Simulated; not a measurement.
# Structures of Sn2S: which is lowest?

Plane-wave DFT with scalar-relativistic PAW potentials, cutoff 420 eV, Γ-centred meshes chosen by cell and gap, Gaussian smearing with energies taken to zero width. Every cell was relaxed (cell and atoms) in a run of its own, within the symmetry of its start. Functional: PBE.

Relaxed structures (starts from databases or built by putting these elements on another compound's sites):
A. P4/mmm, 3 atoms in the computed cell, a = 4.578 Å, c = 3.969 Å; sites (symmetry × multiplicity) Sn mmm. × 2, S 4/mmm × 1; start: built
B. I4/mcm, 6 atoms in the computed cell, a = 6.443 Å, c = 7.672 Å; sites (symmetry × multiplicity) Sn m.2m × 8, S 422 × 4; start: built
C. Fm-3m, 3 atoms in the computed cell, a = 6.964 Å; sites (symmetry × multiplicity) Sn -43m × 8, S m-3m × 4; start: built

**Question.** Rank them by energy. Could pressure change the order?

**Answer.**
| structure | group | E − E(lowest) (meV/atom) | V (Å³/atom) | gap on mesh (eV) |
| --- | --- | --- | --- | --- |
| B | I4/mcm | 0.0 | 26.54 | 0.00 |
| A | P4/mmm | 23.0 | 27.72 | 0.00 |
| C | Fm-3m | 281 | 28.15 | 0.00 |

B is lowest, 23 meV/atom under A. The lowest is also the densest of these, so pressure wouldn't bring one of the others in at first order. Other structures may lie lower than all of these, and vibrations aren't counted.

Run times: 3 timed runs behind this (PBE cell relaxation; inputs of 3 to 6 atoms) needed 23 s to 6.2 min of wall time each, on one thread of Intel Xeon Platinum 8488C (Sapphire Rapids). Launch command: `dft run input.yaml --threads 1 --pin off --max-ram 2560MiB --backend cpu --events-out ev --progress --plain --runs-dir out`. The hosts were shared, so the times are rough. The program was a development build.
